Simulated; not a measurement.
ThTe₂ in the fluorite structure

The computed numbers are results of PBEsol, scalar-relativistic (no spin polarisation) in a plane-wave PAW code at 420 eV, Γ-centred 8×8×8 mesh, 0.05 eV Gaussian smearing. The datasets are the program's generated set soft_2.

```
Th Te
1.0
     0.00000    3.71746    3.71746
     3.71746    0.00000    3.71746
     3.71746    3.71746    0.00000
Th Te
1 2
Cartesian
  0.0000 0.0000 0.0000
  1.8587 1.8587 1.8587
  5.5762 5.5762 5.5762
```

The structure was built from a prototype; whether the compound forms in it isn't claimed.

The cell has space group Fm-3m (read at 0.01 Å). In it the stress is -0.01, -0.01, -0.01, 0.00, 0.00, 0.00 GPa and the largest force component 0.000 eV/Å. Each change below starts from this cell, without further relaxation. Stress is in GPa, positive in compression, in the order xx, yy, zz, yz, xz, xy; energies are counted from the cell above.

What happens when atom 3 (Te) is moved by 0.05 Å along x?

The energy changes by 5.6 meV per cell, and the force on it along the shift is -0.223 eV/Å (−F/u = 4.47 eV/Å²). Stress: 0.02, 0.01, 0.01, 0.57, 0.00, 0.00.
```
atom  Fx (eV/Å)     Fy     Fz
 Th1      0.135  0.000  0.000
 Te2      0.088  0.000  0.000
 Te3     -0.223  0.000  0.000
```
In a harmonic crystal the energy would rise by −½F·u = ½ × 4.47 × 0.05² eV = 5.6 meV, which matches.

What stress follows from an engineering strain of -2 % in zz, atoms carried along?

0.75, 0.75, 2.39, 0.00, 0.00, 0.00 GPa; the energy changes by 15.0 meV per cell. The gap on the mesh goes from 0.71 eV to 0.56 eV.
The change of the stress over the strain gives a clamped-atom stiffness of about 120 GPa for this component, a secant value that lies under the elastic constant in tension and over it in compression, by several per cent for each per cent of strain.
In a harmonic crystal the energy would rise by V(½Cε² − σ₀ε), with σ₀ the stress of the unstrained cell, = 15.2 meV, which matches.

Kohn–Sham gaps of semilocal functionals lie under measured ones, often by a third or more. No spin–orbit coupling, a notable omission for heavy elements.

Time and hardware: 3 timed runs behind this (PBEsol single point; inputs of 3 atoms) needed 3.4 to 8 s of wall time each, on 4 threads (processor not recorded). The program was a development build.
